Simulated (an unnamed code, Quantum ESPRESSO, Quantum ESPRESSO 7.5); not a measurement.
# Li(100), 5 layers, one monolayer of B on hollow sites: vacuum level and surface dipole

Wanted: work functions and the surface dipole of Li(100), 5 layers, one monolayer of B on hollow sites at several levels.

Calculated with Quantum ESPRESSO 7.5; plane-wave DFT, PBE, GBRV ultrasoft pseudopotentials (geometry and cross-check by the unnamed code with PAW datasets; geometry under PBE).

This is a report of a sequence of runs, with most program output left out.

### Step 1. The structure

The cell holds 6 atoms: 5 Li and 1 B. Its edges and angles: a = 3.490 Å, b = 3.490 Å, c = 25.980 Å, α = 90.0°, β = 90.0°, γ = 90.0°. It derives from Li. Vacuum lies along c.

### Step 2. Relaxation with the unnamed code

A relaxation in the unnamed code fixes the structure of this slab for the runs on it.

Input file input.yaml:

```yaml
crystal:
  lattice:
    - [3.49, 0.0, 0.0]
    - [0.0, 3.49, 0.0]
    - [0.0, 0.0, 25.98]
  atoms:
    - { symbol: Li, position: [0.0, 0.0, 0.3194765204] }
    - { symbol: Li, position: [0.5, 0.5, 0.386643572] }
    - { symbol: Li, position: [0.0, 0.0, 0.4538106236] }
    - { symbol: Li, position: [0.5, 0.5, 0.5209776751] }
    - { symbol: Li, position: [0.0, 0.0, 0.5881447267] }
    - { symbol: B, position: [0.5, 0.5, 0.6153620778] }
kpoints:
  mp_grid: { grid: [8, 8, 1] }
hamiltonian:
  xc: pbe
scf:
  occupations: { method: fermi_dirac, width: 0.1 }
  convergence: { dr2_threshold: 1.0e-08 }
efield:
  axis: 3
  dipole_correction: true
  ramp_position: 0.97
  ramp_width: 0.04
relax:
  f_tol: 0.01
  constraints: [{ sites: [0, 1, 2] }]
output:
  write_potential: true
  write_density: true
  volumetric_format: npy
```

The run is started by

```console
> dft run input.yaml --threads 2 --pin off --max-ram 4096MiB --backend cpu --events-out ev --progress --plain --runs-dir out
```

Elapsed: 11 s, on 2 threads of Arm Neoverse V2, shared host; peak memory 0.44 GiB.

Relaxation path:

```tsv
step	energy less that of the first step (eV)	largest force component (eV/Å)
1	0.0000	0.8098
2	-0.2016	0.3502
3	-0.2439	0.0706
4	-0.2447	0.0174
5	-0.2448	0.0010
```

The atoms that moved most (Å):

```tsv
atom	dx	dy	dz	length
Li5	0.000	0.000	0.403	0.403
B6	0.000	0.000	-0.297	0.297
Li4	0.000	0.000	-0.050	0.050
```

The relaxed structure:

```xyz
6
Lattice="3.4900 0.0000 0.0000 0.0000 3.4900 0.0000 0.0000 0.0000 25.9800" Properties=species:S:1:pos:R:3
Li    0.0000    0.0000    8.3000
Li    1.7450    1.7450   10.0450
Li    0.0000    0.0000   11.7900
Li    1.7450    1.7450   13.4845
Li    0.0000    0.0000   15.6833
B     1.7450    1.7450   15.6899
```

The relaxation lowers the energy by 41 meV an atom. Held were the atoms numbered 1, 2 and 3; the forces quoted are those on the free ones.

Numbers from this step:

```
free energy                     : -1175.7201 eV
energy at zero smearing         : -1175.6683 eV
smearing term TS                : 0.1037 eV
Fermi energy                    : -1.925 eV
symmetry operations             : 8
work function of the upper face : 4.528 eV
work function of the lower face : 2.919 eV
dipole along the normal         : -0.1083 e·Å
```

### Step 3. Self-consistent run

The two faces differ, so the slab has a dipole. tefield with eamp = 0 and dipfield cancel the false field of the periodic images; the ramp (emaxpos, eopreg) must lie in the vacuum. pw.x drops all symmetry for this, which costs k-points.

Level of this step: plane-wave DFT, PBE, GBRV ultrasoft pseudopotentials (Quantum ESPRESSO 7.5).

Input file scf.in:

```
&control
  prefix = 'scf'
  outdir = './out'
  pseudo_dir = './pseudo'
  calculation = 'scf'
  tprnfor = .true.
  tefield = .true.
  dipfield = .true.
/
&system
  ibrav = 0
  nat = 6
  ntyp = 2
  ecutwfc = 40
  ecutrho = 200
  occupations = 'smearing'
  smearing = 'mv'
  degauss = 0.02
  edir = 3
  emaxpos = 0.97
  eopreg = 0.04
  eamp = 0.0
/
&electrons
  conv_thr = 1e-07
  mixing_beta = 0.4
  electron_maxstep = 120
  mixing_mode = 'local-TF'
/
ATOMIC_SPECIES
  Li  6.9400  li_pbe_v1.4.uspp.F.UPF
  B   10.8100  b_pbe_v1.4.uspp.F.UPF
CELL_PARAMETERS angstrom
  3.49000000000000 0.00000000000000 0.00000000000000
  0.00000000000000 3.49000000000000 0.00000000000000
  0.00000000000000 0.00000000000000 25.98000000000000
ATOMIC_POSITIONS crystal
  Li  0.000000000000 0.000000000000 0.319476520400
  Li  0.500000000000 0.500000000000 0.386643572000
  Li  0.000000000000 0.000000000000 0.453810623600
  Li  0.500000000000 0.500000000000 0.519034144711
  Li  0.000000000000 0.000000000000 0.603666529767
  B   0.500000000000 0.500000000000 0.603921895498
K_POINTS automatic
  8 8 1 0 0 0
```

The run is started by

```console
> OMP_NUM_THREADS=1 mpirun -n 2 pw.x -nk 2 -in scf.in > scf.out
```

Numbers from this step:

- free energy: -1067.8056 eV
- Fermi energy: -1.957 eV
- dipole along the normal: -0.1091 e·Å

The run needed 32 iterations to bring the estimated error under 1e-07 Ry; the largest force on any atom, held or free, is 0.11 eV/Å.

### Step 4. Electrostatic potential

plot_num = 11 writes the bare and Hartree potential. It leaves out exchange and correlation, which fade slowly, so it flattens close to the surface.

Input file pot.in:

```
&inputpp
  prefix = 'scf'
  outdir = './out'
  filplot = 'pot.dat'
  plot_num = 11
/
```

The run is started by

```console
> OMP_NUM_THREADS=1 mpirun -n 2 pp.x -in pot.in > pot.out
```

This step gave:

| Property | Result |
| --- | --- |
| work function of the upper face | 4.540 eV |
| slope of the potential above | 5.54e-5 eV/Å |
| upper vacuum line continued to the top atoms, over the Fermi level | 4.539 eV |
| work function of the lower face | 2.918 eV |
| slope of the potential below | -4.16e-4 eV/Å |
| lower vacuum line continued to the bottom atoms, over the Fermi level | 2.916 eV |

Electrostatic potential energy of an electron, with the sawtooth; zero at the Fermi level. Table of potential energy, planar mean by z:

```tsv
z (Å)	potential energy, planar mean (eV)
0.0	3.32
0.5	2.92
1.0	2.92
1.5	2.92
2.0	2.92
2.5	2.92
3.0	2.92
3.5	2.92
4.0	2.92
4.5	2.91
5.0	2.90
5.5	2.87
6.0	2.79
6.5	2.58
7.0	2.09
7.5	1.03
8.0	-0.859
8.5	-1.02
9.0	0.463
9.5	0.194
10.0	-0.776
10.5	-0.0547
11.0	0.773
11.5	-0.483
12.0	-0.740
12.5	0.320
13.0	-0.301
13.5	-0.783
14.0	0.896
14.5	2.33
15.0	0.419
15.5	-5.87
16.0	-4.64
16.5	1.42
17.0	3.59
17.5	4.25
18.0	4.45
18.5	4.51
19.0	4.53
19.5	4.54
20.0	4.54
20.5	4.54
21.0	4.54
21.5	4.54
22.0	4.54
22.5	4.54
23.0	4.54
23.5	4.54
24.0	4.54
24.5	4.54
25.0	4.54
25.5	4.07
```

Electrostatic potential energy in the ca plane at fractional y = 0.500, with atoms of Li and B within 0.2 Å of it. With pseudopotentials it is smooth inside the atoms' cores, unlike the true potential.

Ten even steps from '0' (-17 eV) to '9' (5 eV), each cell a mean:
```
88899888899999888999999999999999999999999999
99988877889998877789887899999999999999999999
99987644688988743578732378999999999999999999
99986200378987511156300048999999999999999999
99986111268987402056200037999999999999999999
99987412578988621367510158999999999999999999
99988766788998766788865689999999999999999999
88888888889998888899999999999999999999999999
88899999999999889999999999999999999999999999
```
Columns run along c (16.0 Å, from fractional 0.30 to 0.91 of the cell; values clipped at the 3rd and 97th percentile), rows up along a (3.5 Å). Atoms in or near the plane, at fractional coordinates: Li at (0.39, 0.50), Li at (0.52, 0.50), B at (0.60, 0.50).

The vacuum is flat to 0.4 meV/Å, so its level is well defined. Inside the slab the curve depends on the local part of the pseudopotentials; only the vacuum level has a meaning of its own.

### Step 5. Macroscopic average

A running mean over one period damps the atomic wiggles and leaves the mean of this pseudopotential's potential.

Input file avg.in:

```
1
pot.dat
1.0
596
3
3.2975720875
```

The run is started by

```console
> OMP_NUM_THREADS=1 average.x < avg.in > avg.out
```

Numbers from this step:

```
average.x's running mean inside the slab, on the run's own zero                  : -2.016 eV
mean potential by an exact Fourier window inside the slab, on the run's own zero : -2.019 eV
```

Electrostatic potential energy of an electron, with the sawtooth; zero at the Fermi level; window 1.7450 Å. Potential energy against z:

```tsv
z (Å)	planar mean (eV)	running mean (eV)
0.0	3.32	3.49
0.5	2.92	3.10
1.0	2.92	2.93
1.5	2.92	2.92
2.0	2.92	2.92
2.5	2.92	2.92
3.0	2.92	2.92
3.5	2.92	2.92
4.0	2.92	2.91
4.5	2.91	2.91
5.0	2.90	2.89
5.5	2.87	2.84
6.0	2.79	2.72
6.5	2.58	2.43
7.0	2.09	1.79
7.5	1.03	0.749
8.0	-0.867	-0.0842
8.5	-1.03	-0.314
9.0	0.465	-0.251
9.5	0.201	-0.146
10.0	-0.780	-0.0812
10.5	-0.0557	-0.0475
11.0	0.780	-0.0370
11.5	-0.498	-0.0770
12.0	-0.737	-0.194
12.5	0.323	-0.321
13.0	-0.298	-0.254
13.5	-0.785	0.136
14.0	0.902	0.747
14.5	2.35	0.645
15.0	0.428	-1.22
15.5	-5.91	-2.66
16.0	-4.69	-2.39
16.5	1.42	-0.0680
17.0	3.59	2.76
17.5	4.25	3.99
18.0	4.45	4.38
18.5	4.51	4.49
19.0	4.53	4.53
19.5	4.54	4.54
20.0	4.54	4.54
20.5	4.54	4.54
21.0	4.54	4.54
21.5	4.54	4.54
22.0	4.54	4.54
22.5	4.54	4.54
23.0	4.54	4.54
23.5	4.54	4.54
24.0	4.54	4.54
24.5	4.54	4.53
25.0	4.54	4.34
25.5	4.07	3.93
```

Where the running mean is not flat inside, average.x's window, rounded to the grid, doesn't match the spacings there.

### Step 6. Density by pp.x

The density shows how far the electrons spill into the vacuum.

Input file rho.in:

```
&inputpp
  prefix = 'scf'
  outdir = './out'
  filplot = 'rho.dat'
  plot_num = 0
/
```

The run is started by

```console
> OMP_NUM_THREADS=1 mpirun -n 2 pp.x -in rho.in > rho.out
```

Read from the output:

- electrons by integration: 18.00 e

The valence density, planar mean oscillates, so the rows of the table below give means over windows of 1.73 Å about each position, cut where the curve ends. Its maxima inside the range that stand out by 2 % of the span (Å: e/Å³): 8.3: 0.375, 10.0: 0.383, 11.8: 0.385, 13.5: 0.369, 15.7: 0.526. Its minima: 9.1: 0.0533, 10.9: 0.0511, 12.7: 0.0479, 14.1: 0.0540.

Mean over planes. Valence density, planar mean against z; means over each step:

z (Å), valence density, planar mean (e/Å³) and a bar:
```
     2.59      0.000 
     4.32      0.000 
     6.05      0.004 #
     7.78      0.118 #####################
     9.51      0.142 #########################
    11.24      0.143 #########################
    12.97      0.138 ########################
    14.70      0.135 ########################
    16.43      0.171 ##############################
    18.16      0.004 #
    19.89      0.000 
    21.62      0.000
```

Valence density in the ca plane at fractional y = 0.500, with atoms of Li and B within 0.2 Å of it. It is the smooth field of the valence electrons, not physical close to the nuclei.

Ten steps, logarithmic in the rise over the least value, from '0' (0 e/Å³) to '9' (11 e/Å³), each cell a mean:
```
00000000000000000000111110000000000000000000
00000000000000000001122210000000000000000000
00000122100000012111233321000000000000000000
00000287200000168512333331000000000000000000
00000399300011179622333331000000000000000000
00000144100000135211233321000000000000000000
00000000000000000011222211000000000000000000
00000000000000000001111110000000000000000000
00000000000000000000111100000000000000000000
```
Columns run along c (16.0 Å, from fractional 0.30 to 0.91 of the cell), rows up along a (3.5 Å). Atoms in or near the plane, at fractional coordinates: Li at (0.39, 0.50), Li at (0.52, 0.50), B at (0.60, 0.50).

The density integrates to 18.000 electrons, as the 18 of the input ask.

### Step 7. Projected density of states

projwfc.x splits the states by atom and orbital; the spilling says how much the atomic basis misses.

Input file pdos.in:

```
&projwfc
  prefix = 'scf'
  outdir = './out'
  filpdos = 'pdos'
  Emin = -9.957
  Emax = 2.043
  DeltaE = 0.1
  ngauss = 0
  degauss = 0.01
/
```

The run is started by

```console
> OMP_NUM_THREADS=1 mpirun -n 2 projwfc.x -in pdos.in > pdos.out
```

This step gave:

```
spilling of the projection : 0.0011
```

Projected DOS an atom over height of the atomic layer and energy from the Fermi level. Columns are the atomic layers from the bottom up.

Values in states/eV, 22 rows by 5 columns, each cell a mean:
```
0.89 0.57 0.59 0.43 0.72
0.71 0.47 0.40 0.31 0.83
0.43 0.43 0.33 0.30 0.86
0.49 0.63 0.51 0.27 0.49
0.30 0.34 0.30 0.27 0.70
0.34 0.39 0.36 0.44 0.67
0.30 0.44 0.41 0.39 0.32
0.12 0.19 0.16 0.09 0.02
0.16 0.24 0.22 0.12 0.01
0.13 0.18 0.16 0.09 0.01
0.01 0.01 0.01 0.00 0.00
0.00 0.00 0.00 0.00 0.00
0.00 0.00 0.00 0.01 0.05
0.00 0.00 0.00 0.05 0.21
0.00 0.00 0.00 0.07 0.31
0.00 0.00 0.01 0.15 0.62
0.00 0.00 0.01 0.17 0.53
0.00 0.00 0.01 0.15 0.35
0.00 0.00 0.00 0.02 0.03
0.00 0.00 0.00 0.00 0.00
0.00 0.00 0.00 0.00 0.00
0.00 0.00 0.00 0.00 0.00
```
Columns: height of the atomic layer (Å) from 8.3 to 15.7 (not evenly spaced); rows upwards: energy from the Fermi level (eV) from -8.00 to 0.900.

The atomic orbitals miss 0.1 % of the occupied states; for empty states the projections can miss much more.

### Step 8. Self-consistent run: open boundaries by the effective screening medium

Open boundaries by another road: assume_isolated = 'esm' with bc1, the slab centred on z = 0.

Input file esm.in:

```
&control
  prefix = 'esm'
  outdir = './out'
  pseudo_dir = './pseudo'
  calculation = 'scf'
  tprnfor = .true.
/
&system
  ibrav = 0
  nat = 6
  ntyp = 2
  ecutwfc = 40
  ecutrho = 200
  occupations = 'smearing'
  smearing = 'mv'
  degauss = 0.02
  assume_isolated = 'esm'
  esm_bc = 'bc1'
/
&electrons
  conv_thr = 1e-07
  mixing_beta = 0.4
  electron_maxstep = 120
  mixing_mode = 'local-TF'
/
ATOMIC_SPECIES
  Li  6.9400  li_pbe_v1.4.uspp.F.UPF
  B   10.8100  b_pbe_v1.4.uspp.F.UPF
CELL_PARAMETERS angstrom
  3.49000000000000 0.00000000000000 0.00000000000000
  0.00000000000000 3.49000000000000 0.00000000000000
  0.00000000000000 0.00000000000000 25.98000000000000
ATOMIC_POSITIONS crystal
  Li  0.000000000000 0.000000000000 -0.142222687549
  Li  0.500000000000 0.500000000000 -0.075055635949
  Li  0.000000000000 0.000000000000 -0.007888584349
  Li  0.500000000000 0.500000000000 0.057334936762
  Li  0.000000000000 0.000000000000 0.141967321818
  B   0.500000000000 0.500000000000 0.142222687549
K_POINTS automatic
  8 8 1 0 0 0
```

The run is started by

```console
> OMP_NUM_THREADS=1 mpirun -n 2 pw.x -nk 2 -in esm.in > esm.out
```

Numbers from this step:

- Fermi energy: -3.731 eV
- vacuum line at the lower end of the cell, over the Fermi level: 2.920 eV
- vacuum line at the upper end of the cell, over the Fermi level: 4.543 eV

Electrostatic potential energy of an electron; zero at the Fermi level. Table of potential energy, planar mean by z:

```tsv
z (Å)	potential energy, planar mean (eV)
-12.5	2.92
-12.0	2.92
-11.5	2.92
-11.0	2.92
-10.5	2.92
-10.0	2.92
-9.5	2.92
-9.0	2.92
-8.5	2.92
-8.0	2.92
-7.5	2.91
-7.0	2.90
-6.5	2.87
-6.0	2.79
-5.5	2.58
-5.0	2.09
-4.5	1.06
-4.0	-0.840
-3.5	-1.02
-3.0	0.457
-2.5	0.218
-2.0	-0.770
-1.5	-0.0741
-1.0	0.779
-0.5	-0.468
0.0	-0.742
0.5	0.315
1.0	-0.285
1.5	-0.787
2.0	0.880
2.5	2.34
3.0	0.462
3.5	-5.83
4.0	-4.71
4.5	1.42
5.0	3.57
5.5	4.25
6.0	4.46
6.5	4.52
7.0	4.53
7.5	4.54
8.0	4.54
8.5	4.54
9.0	4.54
9.5	4.54
10.0	4.54
10.5	4.54
11.0	4.54
11.5	4.54
12.0	4.54
12.5	4.54
```

The vacuum levels are read from the outermost 0.7 Å of the cell on either side.

The run needed 71 iterations to bring the estimated error under 1e-07 Ry; the largest force on any atom, held or free, is 0.11 eV/Å.

The upper level is 4.543 eV against 4.540 eV from the periodic run.

### Step 9. SCF with pw.x: revPBE, GBRV ultrasoft

The geometry stays; functional or pseudopotentials change.

Level of this step: plane-wave DFT, revPBE, GBRV ultrasoft pseudopotentials made under PBE (Quantum ESPRESSO 7.5). input_dft overrides the functional of the files.

gbrv-revpbe.in is the input of step 8 with these lines changed:

```diff
@@ -1,3 +1,3 @@
 &control
-  prefix = 'esm'
+  prefix = 'gbrv-revpbe'
   outdir = './out'
@@ -13,2 +13,3 @@
   ecutrho = 200
+  input_dft = 'revpbe'
   occupations = 'smearing'
```

The run is started by

```console
> OMP_NUM_THREADS=1 mpirun -n 2 pw.x -nk 2 -in gbrv-revpbe.in > gbrv-revpbe.out
```

This step gave:

* free energy: -1070.8826 eV
* Fermi energy: -3.646 eV
* vacuum line at the lower end of the cell, over the Fermi level: 2.872 eV
* vacuum line at the upper end of the cell, over the Fermi level: 4.420 eV

The potential energy, planar mean oscillates, so the rows of the table below give means over windows of 1.73 Å about each position, cut where the curve ends. Its maxima inside the range that stand out by 2 % of the span (Å: eV): -2.8: 0.599, -1.0: 0.735, 0.6: 0.300, 2.5: 2.27. Its minima: -3.7: -1.22, -2.0: -0.851, -0.1: -0.863, 1.4: -0.954, 3.7: -6.85.

Electrostatic potential energy of an electron; zero at the Fermi level. Potential energy, planar mean against z; means over each step:

```tsv
z (Å)	potential energy, planar mean (eV)
-12.06	2.87
-10.33	2.87
-8.60	2.87
-6.87	2.84
-5.14	2.00
-3.41	-0.370
-1.68	-0.127
0.05	-0.287
1.78	0.369
3.51	-2.75
5.24	3.40
6.97	4.40
8.70	4.42
10.43	4.42
12.16	4.42
```

The upper face goes from 4.543 eV (PBE, GBRV) to 4.420 eV, a change of -0.123 eV.

### Step 10. Self-consistent run: PBEsol, GBRV ultrasoft

Level of this step: plane-wave DFT, PBEsol, GBRV ultrasoft pseudopotentials (Quantum ESPRESSO 7.5).

gbrv-pbesol.in is the input of step 9 with these lines changed:

```diff
@@ -1,3 +1,3 @@
 &control
-  prefix = 'gbrv-revpbe'
+  prefix = 'gbrv-pbesol'
   outdir = './out'
@@ -13,3 +13,2 @@
   ecutrho = 200
-  input_dft = 'revpbe'
   occupations = 'smearing'
@@ -27,4 +26,4 @@
 ATOMIC_SPECIES
-  Li  6.9400  li_pbe_v1.4.uspp.F.UPF
-  B   10.8100  b_pbe_v1.4.uspp.F.UPF
+  Li  6.9400  li_pbesol_v1.4.uspp.F.UPF
+  B   10.8100  b_pbesol_v1.4.uspp.F.UPF
 CELL_PARAMETERS angstrom
```

The run is started by

```console
> OMP_NUM_THREADS=1 mpirun -n 2 pw.x -nk 2 -in gbrv-pbesol.in > gbrv-pbesol.out
```

Read from the output:

* free energy: -1060.1471 eV
* Fermi energy: -3.766 eV
* vacuum line at the lower end of the cell, over the Fermi level: 2.938 eV
* vacuum line at the upper end of the cell, over the Fermi level: 4.593 eV

Electrostatic potential energy of an electron; zero at the Fermi level. The potential energy, planar mean by z:

```tsv
z (Å)	potential energy, planar mean (eV)
-12.5	2.94
-12.0	2.94
-11.5	2.94
-11.0	2.94
-10.5	2.94
-10.0	2.94
-9.5	2.94
-9.0	2.94
-8.5	2.94
-8.0	2.94
-7.5	2.93
-7.0	2.92
-6.5	2.89
-6.0	2.81
-5.5	2.59
-5.0	2.09
-4.5	1.04
-4.0	-0.887
-3.5	-1.09
-3.0	0.431
-2.5	0.198
-2.0	-0.823
-1.5	-0.0872
-1.0	0.776
-0.5	-0.494
0.0	-0.786
0.5	0.306
1.0	-0.289
1.5	-0.811
2.0	0.916
2.5	2.38
3.0	0.478
3.5	-5.91
4.0	-4.74
4.5	1.44
5.0	3.61
5.5	4.31
6.0	4.51
6.5	4.57
7.0	4.59
7.5	4.59
8.0	4.59
8.5	4.59
9.0	4.59
9.5	4.59
10.0	4.59
10.5	4.59
11.0	4.59
11.5	4.59
12.0	4.59
12.5	4.59
```

The upper face goes from 4.543 eV (PBE, GBRV) to 4.593 eV, a change of +0.051 eV.

### Step 11. SCF with pw.x: PBE, SG15 norm-conserving

Level of this step: plane-wave DFT, PBE, SG15 norm-conserving pseudopotentials (Quantum ESPRESSO 7.5).

sg15-pbe.in is the input of step 10 with these lines changed:

```diff
@@ -1,3 +1,3 @@
 &control
-  prefix = 'gbrv-pbesol'
+  prefix = 'sg15-pbe'
   outdir = './out'
@@ -11,4 +11,4 @@
   ntyp = 2
-  ecutwfc = 40
-  ecutrho = 200
+  ecutwfc = 60
+  ecutrho = 240
   occupations = 'smearing'
@@ -26,4 +26,4 @@
 ATOMIC_SPECIES
-  Li  6.9400  li_pbesol_v1.4.uspp.F.UPF
-  B   10.8100  b_pbesol_v1.4.uspp.F.UPF
+  Li  6.9400  Li_ONCV_PBE-1.2.upf
+  B   10.8100  B_ONCV_PBE-1.2.upf
 CELL_PARAMETERS angstrom
```

The run is started by

```console
> OMP_NUM_THREADS=1 mpirun -n 2 pw.x -nk 2 -in sg15-pbe.in > sg15-pbe.out
```

This step gave:

```
free energy                                                    : -1042.6544 eV
Fermi energy                                                   : -3.728 eV
vacuum line at the lower end of the cell, over the Fermi level : 2.922 eV
vacuum line at the upper end of the cell, over the Fermi level : 4.535 eV
```

(Continued in part 2 of 2.)

[Logs are printed without paths, hosts, clocks, repeated set-up lines and the standing remarks that a program may print on its own settings, such as how far it seeks lower states.]

[Hosts, paths, dates, database ids (printed as entryN), source tags and the programs' standing remarks are cut or masked in the printed files.]

[Maps of the electrostatic potential energy from the unnamed code leave out the sawtooth potential of an applied field or a dipole correction, so their vacuum need not be flat; planar profiles and work functions include it.]
